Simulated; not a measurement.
The elements of this relaxed trial crystal are hidden behind letters.

```
lattice vectors (Å)
   4.5375    0.0000    0.0000
  -2.2687    3.9296    0.0000
   0.0000    0.0000    5.6389
fractional positions
X 0.3333 0.6667 0.7500
X 0.6667 0.3333 0.2500
Z 0.3333 0.6667 0.2500
Z 0.6667 0.3333 0.7500
```

These are results of DFT PBE, scalar-relativistic, plane waves, PAW, not measurements. Cutoff 420 eV, Γ-centred 6×6×6 mesh (4-atom cell), Gaussian smearing of 0.02 eV, no spin polarisation.

```
Space group                              : P6_3/mmc (No. 194)
Conventional cell                        : a = 4.537 Å, c = 5.639 Å
Volume per atom                          : 25.14 Å³
Density                                  : 3.41 g/cm³
Energy over the elements                 : −1.218 eV/atom
Gap on the 6×6×6 mesh of the 4-atom cell : 1.96 eV
```

Energies are uncorrected and count from the elements' standard states at the same level.

Task: X is an s-block element of period 3 and Z is a p-block element of period 4. Which elements are they?

Result: X = Mg, Z = Se, so the formula is MgSe. Density times volume gives a mean mass of 3.41 × 25.14/1.6605 = 51.6 u per atom, and this set has 51.6 u. Mg has 3 Se at 2.62 Å and 2 Se at 2.82 Å; Se is surrounded by 3 Mg at 2.62 Å and 2 Mg at 2.82 Å. Other sets within the hints have nearly the same mass, so mass alone doesn't settle it; this one was computed.

Kohn–Sham gaps at this level usually fall short of measured ones. Symmetry constrained the relaxation, so the result can be a saddle point. Another cell of the same search, in P6_3mc, lies 43 meV/atom lower, so this cell isn't the stable form at this level.

Run times: 4 of the runs behind this (inputs of 4 atoms; 1 unconverged or failed) lasted 5.5 to 14 s of wall time each, on one thread of AMD EPYC 9R45 (Zen 5). Launch command: `dft run input.yaml --threads 1 --pin off --max-ram 2560MiB --backend cpu --events-out ev --progress --plain --runs-dir out`. The hosts were shared, and the program was a development build.
